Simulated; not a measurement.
Level of theory: DFT PBE, scalar-relativistic, plane waves, PAW. Settings: cutoff 420 eV, Γ-centred meshes spaced at most about 0.3 Å⁻¹, and about 0.25 Å⁻¹ or finer for metals (2π included), Gaussian smearing. No spin polarisation.

Each guess is relaxed in cell and atoms at zero pressure, on a coarse mesh first where it starts far from rest and then on a converged one. The steps can't lower the symmetry of the start, but it can rise. Energies are static (0 K, no zero-point motion).

Two unrelaxed guesses for Si3Sn:

A.

```
Si Sn
1.0
     4.19189    0.00000    0.00000
     0.00000    4.19189    0.00000
     0.00000    0.00000    4.19189
Si Sn
3 1
Direct
  0.00000 0.00000 0.50000
  0.50000 0.00000 0.00000
  0.00000 0.50000 0.00000
  0.50000 0.50000 0.50000
```

B.

```
Si Sn
1.0
     2.97923   -4.03493    0.00000
     2.97923    4.03493    0.00000
     0.00000    0.00000    3.06380
Si Sn
3 1
Direct
  0.00000 0.00000 0.00000
  0.00000 0.50000 0.50000
  0.50000 0.00000 0.50000
  0.50000 0.50000 0.00000
```

**Question.** Where do they end, and which end is lower?

**Answer.** B ends lower, by 32 meV/atom. A: Pm-3m at 18.4 Å³/atom → Pm-3m (Cu3Au (L1_2) type) at 18.6 Å³/atom; B: Cmmm at 18.4 Å³/atom → Cmmm at 18.4 Å³/atom. Counting Si atoms around Sn (those within 1.25 times the shortest such distance or 1.15 times the sum of covalent radii; a plus sign parts nearer from farther groups; the shortest distance is added where it is long for a bond), the end of A has Sn 12 from 3.0 Å and the end of B has Sn 10+2. End of A. Conventional cell: a = 4.204 Å. Si is surrounded by 4 Sn at 2.97 Å and 8 Si at 2.97 Å; Sn has 12 Si at 2.97 Å. End of B. Conventional cell: a = 5.887 Å, b = 6.963 Å, c = 3.587 Å. Si on a site of symmetry mmm is surrounded by 8 Si at 2.90 Å, 2 Sn at 2.94 Å, 2 Sn at 3.48 Å and 2 Si at 3.59 Å; Si on a site of symmetry 2/m is surrounded by 4 Sn at 2.90 Å, 6 Si at 2.90–2.94 Å and 4 Si at 3.48–3.59 Å; Sn has 10 Si at 2.90–2.94 Å, 2 Si at 3.48 Å and 2 Sn at 3.59 Å.

Ends held by symmetry can be saddle points. Neither end is the lowest form computed: that has space group P4/nmm (No. 129) and lies 244 meV/atom below the better end. Even the lowest of the cells shown lies +0.60 eV/atom against the elements. Some types were kept out of the candidates beforehand, so the set may lack a known form.
